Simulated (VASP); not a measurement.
# KI, band structure: which settings are enough?

KI, Fm-3m (no. 225), 2 atoms in the cell. PBE, spin-orbit coupling; PAW potentials I, K_sv (PBE set). VASP 6.6.1.

Wanted: band energies at the path's corners within 0.02 eV; smallest gap over path and mesh within 0.01 eV.

What the run is for: bands; Route: KPOINTS_OPT.

Band energies at the path's corners: the four highest filled and four next bands alone, counted from the valence top.

POSCAR:
```
KI
1.0
    0.0000000000      3.5327750000      3.5327750000
    3.5327750000      0.0000000000      3.5327750000
    3.5327750000      3.5327750000      0.0000000000
I K
1 1
Direct
    0.5000000000      0.5000000000      0.5000000000
    0.0000000000      0.0000000000      0.0000000000
```

The series start from Plane-wave cutoff (eV): 300; k-point mesh: 5 × 5 × 5; Electronic threshold (eV): 1e-6; Precision mode (PREC): Accurate; Bands in all (NBANDS): 40; Aspherical gradient terms in the spheres (LASPH): yes. Each series keeps the choices made before it, and each single choice may use up half of a tolerance.

## Plane-wave cutoff (eV)

| Plane-wave cutoff (eV) | Band energies at the path's corners, largest deviation (eV) | Smallest gap over path and mesh (eV) |
|---|---|---|
| 210 | 0.032 | 3.665 |
| 260 | 0.001 | 3.646 |
| 300 | 0.001 | 3.647 |
| 340 | 0.001 | 3.647 |
| 420 | 0.001 | 3.646 |
| 520 (reference) | 0.000 | 3.645 |

Chosen: 260, the loosest value from which every tighter one stays within half of the tolerance.

## k-point mesh

| k-point mesh | Band energies at the path's corners, largest deviation (eV) | Smallest gap over path and mesh (eV) |
|---|---|---|
| 2 × 2 × 2 | 0.060 | 3.616 |
| 3 × 3 × 3 | 0.006 | 3.643 |
| 4 × 4 × 4 | 0.001 | 3.645 |
| 5 × 5 × 5 | 0.000 | 3.646 |
| 6 × 6 × 6 | 0.000 | 3.645 |
| 7 × 7 × 7 (reference) | 0.000 | 3.646 |

Chosen: 3 × 3 × 3.

## Electronic threshold (eV)

| Electronic threshold (eV) | Band energies at the path's corners, largest deviation (eV) | Smallest gap over path and mesh (eV) |
|---|---|---|
| 0.001 | 0.011 | 3.626 |
| 0.0001 | 0.011 | 3.627 |
| 1e-5 | 0.000 | 3.642 |
| 1e-6 | 0.000 | 3.643 |
| 1e-7 (reference) | 0.000 | 3.643 |

Chosen: 1e-5.

## Precision mode (PREC)

| Precision mode (PREC) | Band energies at the path's corners, largest deviation (eV) | Smallest gap over path and mesh (eV) | Time (s) |
|---|---|---|---|
| SingleN | 0.004 | 3.643 | 38 |
| Normal | 0.000 | 3.642 | 39 |
| Accurate (reference) | 0.000 | 3.642 | 81 |

Chosen: SingleN.

## Bands in all (NBANDS)

| Bands in all (NBANDS) | Band energies at the path's corners, largest deviation (eV) | Smallest gap over path and mesh (eV) | Time (s) |
|---|---|---|---|
| 20 | 0.036 | 3.643 | 20 |
| 22 | 0.002 | 3.643 | 21 |
| 24 | 0.000 | 3.643 | 24 |
| 28 | 0.000 | 3.643 | 26 |
| 40 | 0.000 | 3.643 | 38 |
| 60 (reference) | 0.000 | 3.643 | 52 |

Chosen: 22.

All of these runs have EDIFF = 1e-5, as chosen above, so part of the differences may be unfinished self-consistency or another electronic state.

## Aspherical gradient terms in the spheres (LASPH)

| Aspherical gradient terms in the spheres (LASPH) | Band energies at the path's corners, largest deviation (eV) | Smallest gap over path and mesh (eV) | Time (s) |
|---|---|---|---|
| yes | 0.000 | 3.643 | 21 |
| no | 0.000 | 3.643 | 18 |

Chosen: yes; no other choice that stays within half of the tolerance saves 30 % of the time.

## All choices together

| Input | Band energies at the path's corners, largest deviation (eV) | Smallest gap over path and mesh (eV) |
|---|---|---|
| the program's defaults (naive) | 0.009 | 3.630 |
| chosen settings | 0.010 | 3.643 |
| reference settings throughout | 0.000 | 3.646 |

The tolerance is met.

## The input

INCAR:
```
GGA = PE
LSORBIT = True
MAGMOM = 0 0 0 0 0 0
LORBIT = 11
ISMEAR = 0
SIGMA = 0.03
LWAVE = False
LCHARG = False
NBANDS = 22
PREC = SingleN
LASPH = True
LREAL = False
ALGO = Normal
EDIFF = 1E-5
NELM = 200
GGA_COMPAT = False
ENCUT = 260
EFERMI = MIDGAP
```

KPOINTS:
```
Automatic mesh
0
Gamma
  3 3 3
  0 0 0
```

KPOINTS_OPT:
```
path GXWKGLUWLK,UX
5
line-mode
reciprocal
 0.0000000000  0.0000000000  0.0000000000  G
 0.5000000000  0.0000000000  0.5000000000  X

 0.5000000000  0.0000000000  0.5000000000  X
 0.5000000000  0.2500000000  0.7500000000  W

 0.5000000000  0.2500000000  0.7500000000  W
 0.3750000000  0.3750000000  0.7500000000  K

 0.3750000000  0.3750000000  0.7500000000  K
 0.0000000000  0.0000000000  0.0000000000  G

 0.0000000000  0.0000000000  0.0000000000  G
 0.5000000000  0.5000000000  0.5000000000  L

 0.5000000000  0.5000000000  0.5000000000  L
 0.6250000000  0.2500000000  0.6250000000  U

 0.6250000000  0.2500000000  0.6250000000  U
 0.5000000000  0.2500000000  0.7500000000  W

 0.5000000000  0.2500000000  0.7500000000  W
 0.5000000000  0.5000000000  0.5000000000  L

 0.5000000000  0.5000000000  0.5000000000  L
 0.3750000000  0.3750000000  0.7500000000  K

 0.6250000000  0.2500000000  0.6250000000  U
 0.5000000000  0.0000000000  0.5000000000  X
```

Commands:
```
cat potpaw_PBE.64/I/POTCAR potpaw_PBE.64/K_sv/POTCAR > POTCAR
mpirun -np 1 vasp_ncl > vasp.out
```

Limits: PBE gaps are mostly well below measured ones; 5 points a segment give these numbers, but are too few to draw the bands.

The chosen input took VASP 6.6.1 21 s on 1 core (Intel Xeon Platinum 8259CL @ 2.50GHz (Skylake/Cascade Lake)), a shared host.

## An input that fails: mixing far too strong

VASP's message: ERROR FEXCF: supplied exchange-correlation table is too small, maximal index : 3988.

Changes against the starting input:
```
- NELM = 200
+ NELM = 73
+ IMIX = 1
+ AMIX = 2.0
+ BMIX = 0.0001
```
